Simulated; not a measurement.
**ZrCr4Ag, a cell with a point defect**

```yaml
crystal:
  lattice:
    - [0.01505, 3.69841, 3.76207]
    - [3.63648, 0.01329, 3.76383]
    - [3.63540, 3.69908, 0.01438]
  atoms:
    - { symbol: Ag, position: [0.07165, 0.07655, 0.90198] }
    - { symbol: Zr, position: [0.24617, 0.18577, 0.32094] }
    - { symbol: Cr, position: [0.64921, 0.57881, 0.61406] }
    - { symbol: Cr, position: [0.16757, 0.59274, 0.59692] }
    - { symbol: Cr, position: [0.55762, 0.64925, 0.09463] }
    - { symbol: Cr, position: [0.69647, 0.08180, 0.59629] }
```

Single point with a composed functional ({exchange: {pbe: {weight: 1.0, kappa: 0.497, mu: 0.2749}}, correlation: lda}), no spin polarisation. Cutoff 420 eV, PAW datasets, 4×4×4 (shifted by 0.5, 0, 0 steps) k mesh, fermi-dirac filling (width 0.1 eV).

**Question.** How is the charge shared?

**Answer.** Bader charges in e: Zr +1.14, Cr -0.16 to -0.04, Ag -0.68. In the mean Zr gives up most and Ag takes most.

**Question.** What happens at the Fermi level?

**Answer.** It is a metal, with about 10 states/eV a cell as the mean within 0.25 eV of the Fermi level, mostly Cr d (77 %) and Zr d (13 %).

**Question.** What does the stress say?

**Answer.** The pressure is -1.5 GPa (compression positive), so with the atoms held at these fractions the cell would first shrink; the forces are large, so a full relaxation may end otherwise. The principal stresses -4.4, -3.4, 3.2 GPa differ, so its shape would change too.

**Question.** Where is the largest force?

**Answer.** The largest is on Zr2: 4.15 eV/Å, components (-2.37, -2.20, 2.60). It makes 166° with the line to a nearest neighbour, Ag1 at 2.51 Å, pointing away from it.

**Question.** Describe some of the short contacts.

**Answer.** Cr–Cr at 2.36 Å: least valence density 0.46 e/Å³ and ELF 0.28 there. Ag–Zr at 2.51 Å: least valence density 0.44 e/Å³ and ELF 0.18 there. Ag–Cr at 2.54 Å: least valence density 0.34 e/Å³ and ELF 0.18 there. These are pseudo-fields; inside the PAW spheres they differ from the all-electron ones.

Origin: a cell with a point defect, so it need not be a known compound. Caveats: no spin polarisation, so a magnetic state may lie lower; the k mesh is coarse if the cell is a metal; atoms or cell far from equilibrium; forces of this functional can be a tenth off on these datasets.

The run behind this (6 atoms in its input) needed 94 s of wall time on one thread (processor not recorded). The program was a development build.
